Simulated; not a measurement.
Theory: DFT PBE, scalar-relativistic, plane waves, PAW. Settings: cutoff 420 eV, Γ-centred meshes spaced at most about 0.3 Å⁻¹, and about 0.25 Å⁻¹ or finer for metals (2π included), Gaussian smearing. No spin polarisation.

Formation energies are uncorrected and refer to the elements' standard structures at the same level. The references include grey tin.

These are static total energies at zero pressure. Larger cells and other orderings weren't all tried, so the list isn't exhaustive. No dispersion correction is applied, so the spacing and binding between layers, chains or molecules are poorly described. These runs have no spin–orbit coupling, which can matter for Te. The reference form of Te is held partly by dispersion forces, which this level lacks.

A search for In2SnTe3 gave 4 distinct relaxed structures. Coordination counts Te atoms around In and Sn (those within 1.25 times the shortest such distance or 1.15 times the sum of covalent radii; a plus sign parts nearer from farther groups; the shortest distance is added where it is long for a bond; a slash parts the counts of unlike sites). Cells relaxed within their symmetry can be saddle points.

Problem. Which structure of In2SnTe3 came out lowest?

Solution. The one with space group P-4m2 (No. 115), reached from: Ti2CuSb3 type (P-4m2). It has a = 4.370 Å, c = 10.464 Å, 33.3 Å³/atom, no gap on the mesh. In has 5 Te at 3.05–3.13 Å; Sn has 4 Te at 3.09 Å; Te on a site of symmetry 2mm is surrounded by 5 In at 3.05–3.13 Å; around Te on a site of symmetry -4m2 lie 4 Sn at 3.09 Å. Its energy over the elements is −0.14 eV/atom. It lies below the elements, which doesn't yet make it stable against other compounds or structures. An observed structure of this formula, if there is one, may be missing.

```
In Sn Te
1.0
     4.36995    0.00000    0.00000
     0.00000    4.36995    0.00000
     0.00000    0.00000   10.46393
In Sn Te
2 1 3
Direct
  0.00000 0.50000 0.62316
  0.50000 0.00000 0.37684
  0.00000 0.00000 0.00000
  0.00000 0.50000 0.33139
  0.50000 0.00000 0.66861
  0.50000 0.50000 0.00000
```

Problem. How much higher is the P6/mmm structure with 34.1 Å³/atom and coordination In 6 from 3.6 Å, Sn 12 from 4.4 Å (reached from: NdAl3Pd2 type (P6/mmm))?

Solution. 0.34 eV/atom. It has no gap on its mesh.

Problem. How much higher is the P4mm structure with 34.7 Å³/atom and coordination In 5/4+4, Sn 4 from 3.3 Å (reached from: Zr2As3S type (P4mm))?

Solution. 131 meV/atom. It has no gap on its mesh.

Some structure types and database cells were kept out of the candidates from the start, so a known form may be missing.
